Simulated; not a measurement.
Input

```yaml
crystal:
  lattice:
    - [0.0, 1.9313461538, 1.9313461538]
    - [1.9313461538, 0.0, 1.9313461538]
    - [1.9313461538, 1.9313461538, 0.0]
  atoms:
    - { symbol: Pt, position: [0.0, 0.0, 0.0] }
hamiltonian:
  xc: pbe
  pseudopotentials:
    kind: paw
    paw:
      Pt: "pseudopotentials/Pt.paw"
basis:
  ecutwfc: 420
  fft_grid_basis: typed
kpoints:
  mp_grid: { grid: [22, 22, 22], shift: [0, 0, 0] }
magnetization:
  spin_polarized: false
scf:
  occupations: { method: fermi_dirac, width: 0.1 }
output:
  stress: true
```

Terminal output

```
Engine: dft, x86_64-unknown-linux-gnu
Pseudopotentials: kind: paw
Pseudopotential: Pt, paw, valence charge 18, recommended cutoff 420 eV (normal) 
Functional definition: PBE
  parameter kappa = 0.804
  parameter beta = 0.06672455060314922
  exchange = pbe_x(kappa = kappa, mu = beta*pi^2/3)
  correlation = pbe_c(beta = beta)
Crystal: 1 atoms, lattice volume = 14.408 Å³
Basis set: ecut = 420 eV, 283 PW (Γ)
Bands: 13, of which v1, the nominal top of the filled ones, is band 9 counted from 1 (8 counted from 0)
Symmetry: 48 space group operations
Space group: Fm-3m (ITA 225), of the structure as read, at distance tolerance 2.4e-5 Å
k-points: 328 of 10648
Non-local potential: Pt, projectors of the file, l = 0: 3, l = 1: 2, l = 2: 2, l = 3: 1
PAW form: soft (Blöchl's): semilocal exchange-correlation on the pseudo side does not see the compensation charge
PAW one-centre angular grid: Pt, 590 points (default); XC on 64 Gauss nodes
Initial density: superposition of atomic densities (neutral atoms: chi_scale 0, normalization atom), corrected by the library's trained network
Initial wavefunctions: pseudopotential atomic-orbital guess
Functional: x = pbe(κ = 0.804, μ = 0.2195149727645171), c = pbe(β = 0.06672455060314922)
SCF iter   1: F=—  HF=-12522.952554 eV  |F-HF|=—  |Δ(HF+E_count)|=         —  Δρ=2.80e-3  dr2=1.53e-4  ethr=1.77e-3  ⟨swp⟩=5.0  Hψ=23455  notcnv=0
SCF iter   2: F=—  HF=-12522.952831 eV  |F-HF|=—  |Δ(HF+E_count)|=   2.77e-4  Δρ=1.58e-3  dr2=5.24e-5  ethr=8.51e-7  ⟨swp⟩=2.5  Hψ=9711  notcnv=0
SCF iter   3: F=—  HF=-12522.953026 eV  |F-HF|=—  |Δ(HF+E_count)|=   1.94e-4  Δρ=3.84e-4  dr2=2.06e-5  ethr=2.91e-7  ⟨swp⟩=2.0  Hψ=5951  notcnv=0
SCF iter   4: F=—  HF=-12522.953020 eV  |F-HF|=—  |Δ(HF+E_count)|=   6.09e-6  Δρ=1.09e-4  dr2=1.21e-6  ethr=1.14e-7  ⟨swp⟩=2.6  Hψ=6270  notcnv=0
SCF iter   5: F=—  HF=-12522.953019 eV  |F-HF|=—  |Δ(HF+E_count)|=   1.58e-7  Δρ=4.21e-5  dr2=1.25e-7  ethr=6.71e-9  ⟨swp⟩=1.7  Hψ=5361  notcnv=0
SCF iter   6: F=-12522.953019 eV  HF=-12522.953019 eV  |F-HF|=1.80e-10  |Δ(HF+E_count)|=   3.13e-8  Δρ=1.91e-6  dr2=3.44e-10  ethr=5.56e-10  ⟨swp⟩=4.0  Hψ=13143  notcnv=0
SCF 1 converged in 6 iterations: F = -12522.953019 eV  dr2 = 3.44e-10
SCF converged after 6 iterations
Free energy (F): -12522.953019 eV
Harris-Foulkes:  -12522.953019 eV  (|F-HF|=1.80e-10)
Internal energy: -12522.902879 eV  (E = F + TS)
E sigma→0 (E₀):  -12522.927949 eV
Entropy (-TS):   -0.050140 eV (-50.140 meV/atom)
Fermi energy:    24.866750 eV
--- Per-component energies (eV) ---
  E_band       = -106.265542
  E_kinetic    = 640.361240
  E_local      = -1400.918481  (includes V_loc(G=0)·N_el)
  E_nonlocal   = 199.838925
  E_hartree    = 523.791566
  E_xc         = -262.904821
  E_vxc        = -304.374824  (∫ρ·V_xc dr)
  E_paw        = -9454.198879  (= ΣΔE_a)
  E_vpaw       = -288.756401  (= ΣTr[D̂ρ^β])
  E_aug_tail   = 0.000178  (compensation charges beyond the density's cutoff)
  E_ewald      = -2768.872609
  E_smearing   = -0.050140  (= −TS)
  E_closure    = 0.000000  (closes the sum)
  Σ components = -12522.953019   (vs F -12522.953019, Δ=0.00e0)
--- Stress (GPa, compression-positive) ---
       25.874000      -0.000000       0.000000
       -0.000000      25.874000       0.000000
       -0.000000       0.000000      25.874000
  P = ⅓ Tr σ = 25.8740 GPa (258.740 kbar)
```

Cost: the PBE equation of state behind this took 4.4 s on one thread (processor not recorded). The program was a development build.
